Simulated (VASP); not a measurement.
# NaH: G0W0 on PBE

NaH, Pm-3m (no. 221), 2 atoms in the cell. PBE, GW; PAW potentials Na_sv_GW, H_GW (PBE set).

GW scheme: G0W0; Iterations: 1; Orbital cutoff (eV): 650; Response cutoff (eV): 300; Empty bands, in units of the plane waves under the response cutoff: 2; Frequency points: 96.

## Input

INCAR.step1:
```
SYSTEM = NaH
PREC = Accurate
ENCUT = 650
ISMEAR = 0
SIGMA = 0.05
LASPH = .True.
LREAL = .False.
GGA = PE
ALGO = Normal
EDIFF = 1E-8
NELM = 150
LWAVE = .True.
LCHARG = .False.
KPAR = 4
```

INCAR.step2, as INCAR.step1 but for:
```
- ALGO = Normal
- NELM = 150
+ ALGO = Exact
+ NELM = 1
+ ISTART = 1
+ NBANDS = 612
+ LOPTICS = .True.
```

INCAR.step3:
```
SYSTEM = NaH
PREC = Accurate
ENCUT = 650
ISMEAR = 0
SIGMA = 0.05
LASPH = .True.
LREAL = .False.
GGA = PE
ALGO = EVGW0
NBANDS = 612
NBANDSGW = 9
ENCUTGW = 300
NOMEGA = 96
PRECFOCK = Normal
ISTART = 1
LWAVE = .False.
LCHARG = .False.
NELMGW = 1
KPAR = 4
```

KPOINTS:
```
Automatic mesh
0
Gamma
  6 6 6
  0 0 0
```

POSCAR:
```
NaH
1.0
    2.9551240000      0.0000000000      0.0000000000
    0.0000000000      2.9551240000      0.0000000000
    0.0000000000      0.0000000000      2.9551240000
Na H
1 1
Direct
    0.0000000000      0.0000000000      0.0000000000
    0.5000000000      0.5000000000      0.5000000000
```

Commands (each step's output is kept before the next begins):
```
cat potpaw_PBE.64/Na_sv_GW/POTCAR potpaw_PBE.64/H_GW/POTCAR > POTCAR
cp INCAR.step1 INCAR
mpirun -np 4 vasp_std > vasp.out
cp INCAR.step2 INCAR
mpirun -np 4 vasp_std > vasp.out
cp INCAR.step3 INCAR
mpirun -np 4 vasp_std > vasp.out
```

## Result

- Quasiparticle gap on the mesh (eV): 3.21
- Gap of the starting point on the mesh (eV): 1.04
- Quasiparticle gap at the zone centre (eV): 16.89
- Starting gap at the zone centre (eV): 14.58
- Correction of the gap between the band edges on the mesh (eV): 2.17
- Shift of the valence top (eV): -1.49
- Shift of the conduction bottom (eV): 0.68
- Z of the valence top at the zone centre: 0.69

Levels near the gap:

| k point | band | start (eV) | quasiparticle (eV) |
|---|---|---|---|
| 0 0 0 | 2 | -23.33 | -28.09 |
| 0 0 0 | 3 | -23.33 | -28.09 |
| 0 0 0 | 4 | -23.33 | -28.09 |
| 0 0 0 | 5 | -4.67 | -6.18 |
| 0 0 0 | 6 | 9.90 | 10.71 |
| 0 0 0 | 7 | 12.20 | 12.57 |
| 0 0 0 | 8 | 12.20 | 12.57 |
| 0 0 0 | 9 | 13.73 | 14.60 |
| 0.5 0 0 | 2 | -23.51 | -28.23 |
| 0.5 0 0 | 3 | -23.32 | -28.08 |
| 0.5 0 0 | 4 | -23.32 | -28.08 |
| 0.5 0 0 | 5 | -2.17 | -3.76 |
| 0.5 0 0 | 6 | 2.27 | 2.95 |
| 0.5 0 0 | 7 | 12.13 | 12.80 |
| 0.5 0 0 | 8 | 15.44 | 15.88 |
| 0.5 0 0 | 9 | 15.76 | 16.55 |
| 0.5 0.5 0.5 | 2 | -23.46 | -28.18 |
| 0.5 0.5 0.5 | 3 | -23.46 | -28.18 |
| 0.5 0.5 0.5 | 4 | -23.46 | -28.18 |
| 0.5 0.5 0.5 | 5 | 1.23 | -0.26 |
| 0.5 0.5 0.5 | 6 | 8.13 | 8.78 |
| 0.5 0.5 0.5 | 7 | 8.13 | 8.78 |
| 0.5 0.5 0.5 | 8 | 8.13 | 8.78 |
| 0.5 0.5 0.5 | 9 | 10.37 | 11.09 |

VASP 6.6.1 took 762 s on 4 cores (Intel Xeon 6975P-C (Granite Rapids)), a shared host.
